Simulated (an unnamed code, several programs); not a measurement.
In3Sb2N as one 6-atom ordering (Imm2) on the zincblende lattice, relaxed with r2SCAN in the unnamed code (plane waves, PAW): space group Imm2 (No. 44), orthorhombic; conventional cell a = 4.211 Å, b = 12.906 Å, c = 5.997 Å, 27.16 Å³ an atom. Around N lie 4 In at 2.16–2.34 Å; around In lie 2 N at 2.34 Å and 2 Sb at 2.84 Å; around Sb lie 4 In at 2.80–2.84 Å; around In lie 1 N at 2.16 Å and 3 Sb at 2.80–2.84 Å. The cell was then scaled with its shape and fractional coordinates held, which makes it stiffer than a relaxed compression. Note: simulated data, non-magnetic, for a generated structure that need not be the stable one.

| V (Å³/atom) | E (meV/atom) |
| --- | --- |
| 25.532 | 21.12 |
| 27.162 | 0.00 |
| 27.976 | 4.45 |
| 28.791 | 16.83 |

Question: Pass a cubic E = c₀ + c₁u + c₂u² + c₃u³, with u = V − 27.365 Å³, through these points.

Answer: c₀ = 0.28, c₁ = +2.811, c₂ = 6.852, c₃ = -0.4816 (meV and Å³).

Question: Where is the minimum, and what bulk modulus follows?

Answer: dE/du = 0 at u = -0.201, so V₀ = 27.16 Å³. B = V₀ d²E/dV² = 27.16 × (2c₂ + 6c₃u) = 27.16 × 14.285 = 388 meV/Å³, and 1 meV/Å³ is 0.16022 GPa: 62 GPa. A third-order Birch-Murnaghan fit to all five points gives 27.16 Å³ and 62 GPa.

Question: Predict the energy and the pressure at the withheld volume, 26.347 Å³.

Answer: With u = -1.018: E ≈ 5.03 meV and P = −dE/dV ≈ +2.02 GPa. The run gives 4.97 meV and, from its stress, +2.01 GPa.

Cost: 5 of the runs behind this (r2SCAN single point; inputs of 6 atoms) needed 28 to 32 s of wall time each (median 30 s), on 2 threads of Arm Neoverse V2. Launch command: `dft run input.yaml --threads 2 --pin off --max-ram 3686MiB --backend cpu --events-out ev --progress --plain --runs-dir out`. The hosts were shared, and the unnamed code was a development build.
